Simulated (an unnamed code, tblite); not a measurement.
Mg₂SO: GFN1-xTB, run from Python

These are simulated results from tblite 0.8.0, not measurements. The cell was built from a prototype and was relaxed with r2SCAN in plane waves (unnamed code). It may be hypothetical. All runs are without spin polarisation.

The symmetry is R3m (No. 160, trigonal); a = 3.594 Å, c = 18.089 Å in the conventional setting, 16.86 Å³ an atom. O has 4 Mg at 1.96–2.15 Å; S has 4 Mg at 2.34–2.43 Å; Mg has 3 O at 2.15 Å and 1 S at 2.43 Å; Mg has 1 O at 1.96 Å and 3 S at 2.34 Å.

tblite solves periodic systems at the zone centre alone, so the script builds a cluster of 3×3×1 conventional cells (108 atoms), which folds in a coarse mesh of k points.

The script, run.py:

```python
import json
from ase import Atoms
from ase.build import make_supercell
from ase.units import Bohr, GPa, Hartree
from tblite.interface import Calculator

atoms = Atoms(['O', 'S', 'Mg', 'Mg'],
              cell=[[1.797124, 1.03757, 6.029671], [-1.797124, 1.03757, 6.029671], [0.0, -2.07514, 6.029671]],
              scaled_positions=[[0.001111, 0.001111, 0.001111], [0.50261, 0.50261, 0.50261], [0.636719, 0.636719, 0.636719], [0.109559, 0.109559, 0.109559]],
              pbc=True)
cluster = make_supercell(atoms, [[0, 3, -3], [3, -3, 0], [-1, -1, -1]])
calc = Calculator('GFN1-xTB', cluster.numbers, cluster.positions / Bohr, lattice=cluster.cell[:] / Bohr, periodic=cluster.pbc)
calc.set('temperature', 0.02 / Hartree)
calc.set('max-iter', 150)
res = calc.singlepoint()
levels = res.get('orbital-energies') * Hartree
nv = round(res.get('orbital-occupations').sum() / 2)
cells = len(cluster) // len(atoms)
out = {'energy_per_cell': res.get('energy') * Hartree / cells, 'homo': levels[nv - 1], 'lumo': levels[nv],
       'stress': (-res.get('virial') * Hartree / cluster.get_volume() / GPa).tolist(), 'charges': res.get('charges')[:len(atoms)].tolist(), 'electrons': 2 * nv / cells}
json.dump(out, open('results.json', 'w'))
for key, value in out.items():
    print(key, value)
```

Command: `python run.py`.

What it printed:

```
------------------------------------------------------------
  cycle        total energy    energy error   density error
------------------------------------------------------------
      1     -256.2274905743  -2.5604133E+02   1.1411626E+00
      2     -268.1744747672  -1.1946984E+01   3.9877172E-01
      3     -268.0961805446   7.8294223E-02   2.7036404E-01
      4     -269.1858551839  -1.0896746E+00   1.1444517E-01
      5     -269.1848791454   9.7603846E-04   1.8233105E-02
      6     -268.8895876814   2.9529146E-01   4.6467571E-02
      7     -269.1306238299  -2.4103615E-01   2.5986673E-02
      8     -269.2097688681  -7.9145038E-02   6.4247824E-03
      9     -269.1295633090   8.0205559E-02   2.5879470E-02
     10     -269.1062181487   2.3345160E-02   2.9562351E-02
     11     -269.2030182858  -9.6800137E-02   1.0173981E-02
     12     -269.2139690118  -1.0950726E-02   3.6861573E-03
     13     -269.2153840101  -1.4149983E-03   1.9893371E-03
     14     -269.2158104509  -4.2644080E-04   5.4865201E-04
     15     -269.2158439326  -3.3481676E-05   1.1475929E-04
     16     -269.2158452327  -1.3001862E-06   4.6732075E-05
     17     -269.2158451945   3.8225096E-08   4.1549642E-05
     18     -269.2158454035  -2.0896988E-07   7.8924171E-06
------------------------------------------------------------

energy_per_cell -271.32356641298566
homo -11.944018744804234
lumo -11.944018676738533
stress [[2.1312695282056637, -0.00023175170352618442, 8.959360815124803e-07], [-0.00023175170352598325, 2.131003010706247, 7.987727066865373e-07], [8.959360815671295e-07, 7.987727067756135e-07, -2.0944600421962827]]
charges [-0.7724700150873773, -0.37733810658624, 0.6178634532526383, 0.5319560596978581]
electrons 16.0
```

The cycle table is in hartree for the whole cluster, and the lines after it are in eV (the energy for one cell). The printed stress is in GPa and positive in compression, and the pressure is its mean diagonal.

GFN1-xTB gives no gap at the points read. On the same cell, plane-wave PBE (unnamed code, 8×8×8 k points and the special points) gives a gap of 1.31 eV and r2SCAN a gap of 1.85 eV; on shared hosts these took about 11 and 25 core-seconds on the 4-atom cell. Semilocal gaps usually lie below measured ones. This method closes a gap that PBE finds, a failure in kind.

The same script was run on cells scaled at fixed shape and fractional coordinates:

```tsv
volume (Å³/atom)	energy (meV/atom)	pressure (GPa, positive in compression)	gap (eV)
14.84	70.9	11.82	0.00
15.85	18.1	5.29	0.00
16.86	0.0	0.72	0.00
17.88	6.3	-2.52	0.00
18.89	29.9	-4.84	0.00
```

A Birch-Murnaghan fit puts the minimum at 17.06 Å³/atom, 1.2 % above the given cell, with a bulk modulus of 60.5 GPa at fixed shape.

xTB was fitted mostly to molecules, and a small cluster samples few k points, so gaps, pressures and kinks along a curve can be far from a solid's.
